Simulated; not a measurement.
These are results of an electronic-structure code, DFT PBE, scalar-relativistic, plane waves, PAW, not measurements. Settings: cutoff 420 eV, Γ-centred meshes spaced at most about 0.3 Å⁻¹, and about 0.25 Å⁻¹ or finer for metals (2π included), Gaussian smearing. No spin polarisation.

Each guess is relaxed in cell and atoms at zero pressure, on a coarse mesh first where it starts far from rest and then on a converged one. The steps can't lower the symmetry of the start, but it can rise. Energies are static (0 K, no zero-point motion).

Two unrelaxed guesses for GeCl5:

A.

Space group P-6m2 (No. 187). a = 3.687 Å, b = 3.687 Å, c = 18.451 Å, α = 90.00°, β = 90.00°, γ = 120.00°
```tsv
atom	site	symmetry	x	y	z
Ge	1a	-6m2	0.0000	0.0000	0.0000
Cl	2i	3m.	0.6667	0.3333	0.1698
Cl	2g	3m.	0.0000	0.0000	0.3334
Cl	1f	-6m2	0.6667	0.3333	0.5000
```

B.

Space group F-43m (No. 216). a = 9.006 Å, b = 9.006 Å, c = 9.006 Å, α = 90.00°, β = 90.00°, γ = 90.00°
```
atom  site  symmetry       x       y       z
  Ge    4a      -43m  0.0000  0.0000  0.0000
  Cl    4c      -43m  0.2500  0.2500  0.2500
  Cl   16e       .3m  0.6250  0.1250  0.1250
```

Problem. Do they relax into the same structure? If not, which is lower?

Solution. No. A ends lower, by 0.37 eV/atom. A: P-6m2 at 36.2 Å³/atom → P-6m2 at 28.3 Å³/atom; B: F-43m at 30.4 Å³/atom → F-43m at 22.2 Å³/atom. Counting Cl atoms around Ge (those within 1.25 times the shortest such distance or 1.15 times the sum of covalent radii, 1.27 where that leaves under three; the shortest distance is added where it exceeds 1.18 times the sum of covalent radii), the end of A has Ge 6 from 2.7 Å and the end of B has Ge 16 from 3.4 Å. End of A. Conventional cell: a = 3.731 Å, c = 14.106 Å. Ge has 6 Cl at 2.72 Å; Cl on a site of symmetry 3m has 3 Ge at 2.72 Å; Cl on a second site of symmetry 3m is surrounded by 3 Cl at 2.83 Å; 1 more site not described. End of B. Conventional cell: a = 8.112 Å. Around Ge lie 16 Cl at 3.36–3.51 Å (long against the sum of covalent radii); Cl on a site of symmetry 3m has 6 Cl at 2.87 Å, 3 Cl at 3.36 Å and 3 Ge at 3.36 Å (long against the sum of covalent radii); Cl on a site of symmetry -43m is surrounded by 12 Cl at 3.36 Å and 4 Ge at 3.51 Å (long against the sum of covalent radii).

Ends held by symmetry can be saddle points. Neither end is the lowest form computed: that has space group P-3m1 (No. 164) and lies 0.89 eV/atom below the better end. Even the lowest of the cells shown lies +0.07 eV/atom against the elements. No dispersion correction is applied, so the spacing and binding between layers, chains or molecules are poorly described (P-6m2), and this can change margins and order among such cells. In F-43m, P-6m2 an odd number of electrons in the primitive cell allows no gap without spin; a larger cell or a magnetic state could open one. Ge stands nearly free of neighbours here, and without spin polarisation the energy of such atoms comes out too high. A magnetic state wasn't ruled out in cells without spin, among them F-43m, P-6m2.

Some types were kept out of the candidates beforehand, so the set may lack a known form.
